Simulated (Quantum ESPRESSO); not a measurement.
# Terminations of C(111) and their dipole steps, part 3 of 9

Wanted: dipole steps of C(111) along a row of terminations.

Quantum ESPRESSO 7.5; plane-wave DFT, PBE, GBRV ultrasoft pseudopotentials.

So far. Step 2 (Relaxation with pw.x, H on top): The vacuum levels are read from the outermost 0.7 Å of the cell on either side. Step 3 (Ground state, H on top): Inside the slab this potential holds the local part of the pseudopotentials, which can be repulsive at the nuclei; only its value in the vacuum has a meaning of its own.

## Step 4: Relaxing the ions, F on top (continued)

Relaxation path:

```csv
step,energy less that of the first step (eV),largest force (eV/Å)
1,0.0000,1.1872
2,-0.0092,0.8221
3,-0.0167,0.0741
4,-0.0169,0.0331
5,-0.0169,0.0221
```

The atoms that moved most (Å):

```csv
atom,dx,dy,dz,length
C2,0.000,0.000,0.015,0.015
C3,0.000,0.000,-0.012,0.012
C10,0.000,0.000,0.008,0.008
F12,0.000,0.000,-0.006,0.006
```

The relaxation lowers the energy by 1 meV an atom. On the free atoms the largest force ends at 0.022 eV/Å.

This step gave:

| Item | Value |
| --- | --- |
| free energy | -2239.2501 eV |
| Fermi energy | -3.909 eV |
| vacuum line at the lower end of the cell, over the Fermi level | 1.546 eV |
| vacuum line at the upper end of the cell, over the Fermi level | 6.271 eV |

The potential energy, planar mean oscillates, so the rows of the table below give means over windows of 2.04 Å about each position, cut where the curve ends. Its maxima inside the range that stand out by 2 % of the span (Å: eV): -3.3: -3.31, -1.1: -3.28, 0.9: -3.26, 3.0: -3.22, 5.0: -2.11. Its minima: -4.3: -22.3, -2.2: -21.8, -0.1: -21.9, 1.9: -21.9, 4.0: -22.0, 5.6: -8.39.

Electrostatic potential energy of an electron; zero at the Fermi level. The potential energy, planar mean by z; means over each step:

```csv
z (Å),"potential energy, planar mean (eV)"
-12.60,1.55
-10.56,1.55
-8.52,1.54
-6.48,0.365
-4.44,-12.4
-2.40,-12.7
-0.36,-12.8
1.68,-12.8
3.72,-12.7
5.76,-1.30
7.80,6.25
9.84,6.27
11.88,6.27
```

## Step 5: Ground state, F on top

Contents of F.esm.in:

```
&control
  prefix = 'F.esm'
  outdir = './out'
  pseudo_dir = './pseudo'
  calculation = 'scf'
  tprnfor = .true.
/
&system
  ibrav = 0
  nat = 12
  ntyp = 3
  ecutwfc = 40
  ecutrho = 200
  occupations = 'smearing'
  smearing = 'fd'
  degauss = 0.002
  assume_isolated = 'esm'
  esm_bc = 'bc1'
  nbnd = 28
/
&electrons
  conv_thr = 1e-08
  mixing_beta = 0.4
  electron_maxstep = 120
  mixing_mode = 'plain'
/
ATOMIC_SPECIES
  H   1.0080  h_pbe_v1.4.uspp.F.UPF
  C   12.0110  c_pbe_v1.2.uspp.F.UPF
  F   18.9984  f_pbe_v1.4.uspp.F.UPF
CELL_PARAMETERS angstrom
  2.52437120883597 0.00000000000000 0.00000000000000
  -1.26218560441799 2.18616959543399 0.00000000000000
  0.00000000000000 0.00000000000000 27.23984695927960
ATOMIC_POSITIONS crystal
  H   0.000000000000 0.000000000000 -0.206163415600
  C   0.000000000000 0.000000000000 -0.165291562900
  C   0.333333333300 0.666666666700 -0.147375849200
  C   0.333333333300 0.666666666700 -0.090297002000
  C   0.666666666700 0.333333333300 -0.071387488500
  C   0.666666666700 0.333333333300 -0.014526922400
  C   0.000000000000 0.000000000000 0.004389671200
  C   0.000000000000 0.000000000000 0.061186327400
  C   0.333333333300 0.666666666700 0.080113809000
  C   0.333333333300 0.666666666700 0.137106404500
  C   0.666666666700 0.333333333300 0.155618538300
  F   0.666666666700 0.333333333300 0.206163415600
K_POINTS automatic
  9 9 1 0 0 0
```

Launch:

```sh
OMP_NUM_THREADS=1 mpirun -n 4 pw.x -nk 4 -in F.esm.in > F.esm.out
```

Output:

```text
[banner, memory and clock lines left out]
Program PWSCF v.7.5 starts
[...]
Message from routine setup:
[...]
number of electrons       =        48.00
     number of Kohn-Sham states=           28
     kinetic-energy cutoff     =      40.0000  Ry
     charge density cutoff     =     200.0000  Ry
[...]
number of k points=    12  Fermi-Dirac smearing, width (Ry)=  0.0020
[...]
Dense  grid:    48603 G-vectors     FFT dimensions: (  24,  24, 240)
[...]
negative rho (up, down):  4.750E-04 0.000E+00
     Starting wfcs are   45 randomized atomic wfcs
[...]
negative rho (up, down):  2.806E-06 0.000E+00
[...]
estimated scf accuracy    <       0.50827297 Ry
[...]
estimated scf accuracy    <       0.22378969 Ry
[...]
negative rho (up, down):  3.217E-07 0.000E+00
[...]
estimated scf accuracy    <       0.05643960 Ry
[...]
negative rho (up, down):  5.614E-07 0.000E+00
[...]
estimated scf accuracy    <       0.01259333 Ry
[...]
negative rho (up, down):  1.186E-05 0.000E+00
[...]
estimated scf accuracy    <       0.00321886 Ry
[...]
negative rho (up, down):  3.476E-05 0.000E+00
[...]
estimated scf accuracy    <       0.00126969 Ry
[...]
negative rho (up, down):  8.781E-05 0.000E+00
[...]
estimated scf accuracy    <       0.00027426 Ry
[...]
negative rho (up, down):  1.349E-04 0.000E+00
[...]
estimated scf accuracy    <       0.00054558 Ry
[...]
negative rho (up, down):  1.864E-04 0.000E+00
[...]
estimated scf accuracy    <       0.00002041 Ry
[...]
negative rho (up, down):  1.859E-04 0.000E+00
[...]
estimated scf accuracy    <       0.00033222 Ry
[...]
negative rho (up, down):  1.908E-04 0.000E+00
[...]
estimated scf accuracy    <       0.00001382 Ry
[...]
negative rho (up, down):  1.981E-04 0.000E+00
[...]
estimated scf accuracy    <       0.00000064 Ry
[...]
negative rho (up, down):  2.008E-04 0.000E+00
[...]
estimated scf accuracy    <       0.00000213 Ry
[...]
negative rho (up, down):  2.030E-04 0.000E+00
[...]
estimated scf accuracy    <       0.00000071 Ry
[...]
negative rho (up, down):  2.034E-04 0.000E+00
[...]
estimated scf accuracy    <       0.00000024 Ry
[...]
negative rho (up, down):  2.039E-04 0.000E+00
[...]
estimated scf accuracy    <       0.00000009 Ry
[...]
negative rho (up, down):  2.040E-04 0.000E+00
[...]
estimated scf accuracy    <       0.00000007 Ry
[...]
negative rho (up, down):  2.041E-04 0.000E+00
[...]
estimated scf accuracy    <       0.00000003 Ry
[...]
negative rho (up, down):  2.041E-04 0.000E+00
[...]
the Fermi energy is    -3.9084 ev
!    total energy              =    -164.58185015 Ry
     estimated scf accuracy    <          6.1E-09 Ry
     smearing contrib. (-TS)   =      -0.00000000 Ry
     internal energy E=F+TS    =    -164.58185015 Ry
[...]
one-electron contribution =   11214.24878639 Ry
     hartree contribution      =   -5603.26297170 Ry
     xc contribution           =     -46.82787680 Ry
     ewald contribution        =   -5728.73978804 Ry
     convergence has been achieved in  19 iterations
     negative rho (up, down):  2.041E-04 0.000E+00
[...]
Total force =     0.001787     Total SCF correction =     0.000335
[...]
```

Wall time 22 s (4 MPI ranks of Arm Neoverse V1, shared host); peak memory 0.36 GiB.

This step gave:

| Item | Value |
| --- | --- |
| Fermi energy | -3.908 eV |
| valence top, on the run's zero | -5.699 eV |
| conduction bottom, on the run's zero | -3.192 eV |
| gap by band count | 2.507 eV |
| vacuum line at the lower end of the cell, over the valence top | 3.338 eV |
| vacuum line at the upper end of the cell, over the valence top | 8.061 eV |

Inside the slab this potential holds the local part of the pseudopotentials, which can be repulsive at the nuclei; only its value in the vacuum has a meaning of its own.

(Part 3 of 9 ends here.)

[Logs are printed without paths, hosts, clocks, repeated set-up lines and the standing remarks that a program may print on its own settings, such as how far it seeks lower states.]

[Hosts, paths, dates, database ids (printed as entryN), source tags and the programs' standing remarks are cut or masked in the printed files.]

[Maps of the electrostatic potential energy from the unnamed code leave out the sawtooth potential of an applied field or a dipole correction, so their vacuum need not be flat; planar profiles and work functions include it.]
